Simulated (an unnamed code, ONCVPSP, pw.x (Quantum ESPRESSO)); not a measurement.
**pw.x on fcc Si: one setting changed**

Potential: optimised norm-conserving Vanderbilt (ONCV), ONCVPSP 4.0.1.1 (patched build), LDA (Perdew-Wang 92); core [Ne], reference 3s2 3p1.75; waves: 3s: rc 1.75 bohr, ncon 4, nbas 8, qcut 2.9 1/bohr, 1 projector; 3p: rc 2.35 bohr, ncon 4, nbas 8, qcut 2.9 1/bohr, 2 projectors, debl 1.4 Ha; d scattering state at 0.05 Ha: rc 1.75 bohr, ncon 3, nbas 8, qcut 5.7 1/bohr, local; local part: the d channel; core correction: none.

The reference run (k-mesh 15³, cutoffs 125/500 Ry, Fermi–Dirac 0.01 Ry, mixing_beta 0.4, conv_thr 1e-9, no spin) gives -0.15 GPa at 13.850 Å³/atom, where all-electron LAPW gives 0.45 GPa. This run, with its own iteration cap, changes degauss to 0.02.

```
&control
  calculation='scf', prefix='x', pseudo_dir='./', outdir='./tmp', tstress=.true., disk_io='none'
/
&system
  ibrav=0, nat=1, ntyp=1, ecutwfc=125, ecutrho=500, nbnd=9,
  occupations='smearing', smearing='fd', degauss=0.02
/
&electrons
  conv_thr=1e-09, mixing_beta=0.4, electron_maxstep=60
/
ATOMIC_SPECIES
Si 1.0 Si.UPF
CELL_PARAMETERS angstrom
  0.00000000 1.90607474 1.90607474
  1.90607474 0.00000000 1.90607474
  1.90607474 1.90607474 0.00000000
ATOMIC_POSITIONS crystal
Si 0.0000 0.0000 0.0000
K_POINTS automatic
15 15 15 0 0 0
```

```bash
pw.x < Si.scf.in > Si.scf.out
```

Task: How does the run end?

Result: It converges in 6 iterations; the free energy moves by -39.4 meV/atom and the pressure by +0.35 GPa. In a metal, with Fermi–Dirac smearing, F lies below its zero-width value by a term in the square of the width.

```
Message from routine setup:
     using ibrav=0 with symmetry is DISCOURAGED, use correct ibrav instead
     lattice parameter (alat)  =       5.0939  a.u.
     unit-cell volume          =      93.4644 (a.u.)^3
     number of electrons       =         4.00
     number of Kohn-Sham states=            9
     kinetic-energy cutoff     =     125.0000  Ry
     charge density cutoff     =     500.0000  Ry
     scf convergence threshold =      1.0E-09
     Exchange-correlation= SLA  PW   NOGX NOGC
     number of k points=   120  Fermi-Dirac smearing, width (Ry)=  0.0200
     iteration #  1     ecut=   125.00 Ry     beta= 0.40
     total energy              =      -7.91617955 Ry
     estimated scf accuracy    <       0.00700634 Ry
     iteration #  2     ecut=   125.00 Ry     beta= 0.40
     total energy              =      -7.91548696 Ry
     estimated scf accuracy    <       0.00209076 Ry
     iteration #  3     ecut=   125.00 Ry     beta= 0.40
     total energy              =      -7.91557348 Ry
     estimated scf accuracy    <       0.00000391 Ry
     iteration #  4     ecut=   125.00 Ry     beta= 0.40
     total energy              =      -7.91557608 Ry
     estimated scf accuracy    <       0.00000022 Ry
     iteration #  5     ecut=   125.00 Ry     beta= 0.40
     total energy              =      -7.91557608 Ry
     estimated scf accuracy    <       0.00000013 Ry
     iteration #  6     ecut=   125.00 Ry     beta= 0.40
     the Fermi energy is    11.1188 ev
!    total energy              =      -7.91557608 Ry
     estimated scf accuracy    <          9.4E-11 Ry
     smearing contrib. (-TS)   =      -0.00766514 Ry
     The total energy is F=E-TS. E is the sum of the following terms:
     one-electron contribution =       4.71511339 Ry
     hartree contribution      =       0.02828090 Ry
     xc contribution           =      -2.46826478 Ry
     ewald contribution        =     -10.18304046 Ry
     convergence has been achieved in   6 iterations
          total   stress  (Ry/bohr**3)                   (kbar)     P=        2.08
     Message from routine punch:
     Nothing written, as per user request (disk_io='none')
```

The run took about 47 s on one core of a shared host (Neoverse-N1, 64 threads, 124 GiB, load 50).

The version of Quantum ESPRESSO was 7.5.
